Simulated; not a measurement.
## Calculated field gradients at the nuclei for ZrO₂ under strain

The cell is a diffraction structure from the COD, relaxed with PBE at fixed cell and then changed (z compressed by 2 %, ions relaxed).

```yaml
crystal:
  lattice:
    - [3.59610, 0.00000, 0.00000]
    - [0.00000, 3.59610, 0.00000]
    - [0.00000, 0.00000, 5.07346]
  atoms:
    - { symbol: Zr, position: [0.00000, 0.00000, 0.00000] }
    - { symbol: Zr, position: [0.50000, 0.50000, 0.50000] }
    - { symbol: O, position: [0.00000, 0.50000, 0.20741] }
    - { symbol: O, position: [0.00000, 0.50000, 0.70741] }
    - { symbol: O, position: [0.50000, 0.00000, 0.29259] }
    - { symbol: O, position: [0.50000, 0.00000, 0.79259] }
```

Atoms are numbered from 1 in the order listed; like atoms form one site, named after its first atom.

Computed with an electronic-structure code: DFT, PBE, plane waves and PAW, scalar-relativistic, 420 eV cutoff, Γ-centred 8×8×6 k-points, Fermi–Dirac smearing 0.02 eV.

Conventions: |V_zz| ≥ |V_yy| ≥ |V_xx|, η = (V_xx − V_yy)/V_zz, C_Q = eQV_zz/h. Directions are in the Cartesian axes of the cell vectors above, for the atom listed; none is given where the gradient is under 0.02 or η is above 0.95.

Q: Give the quadrupolar parameters of the distinct sites.

A: 

| site | first atom | first shell | V_zz (10²¹ V/m²) | η | direction of V_zz (x, y, z) |
| --- | --- | --- | --- | --- | --- |
| Zr | 1 | 8 O at 2.08–2.33 Å | 4.76 | 0.00 | 0.00 0.00 1.00 |
| O | 3 | 4 Zr at 2.08–2.33 Å | 1.16 | 0.33 | 1.00 0.00 0.00 |

An axis of threefold or higher order runs through Zr, so V_zz lies along it and η is zero.

Without spin–orbit coupling (the program notes it for Zr) the gradients can shift by some per cent, and by up to a factor of two, as the program warns. At this changed cell the PBE pressure is 9 GPa.

The relaxation (4 steps) took 12 s of wall time (12 s of CPU time) and 0.5 GiB at its peak, on 1 thread of Intel Xeon 6975P-C (Granite Rapids) (x86_64; 16 cores open to the job, memory cap 3.0 GiB, no GPU), a shared host with a load of 0.6 a core.
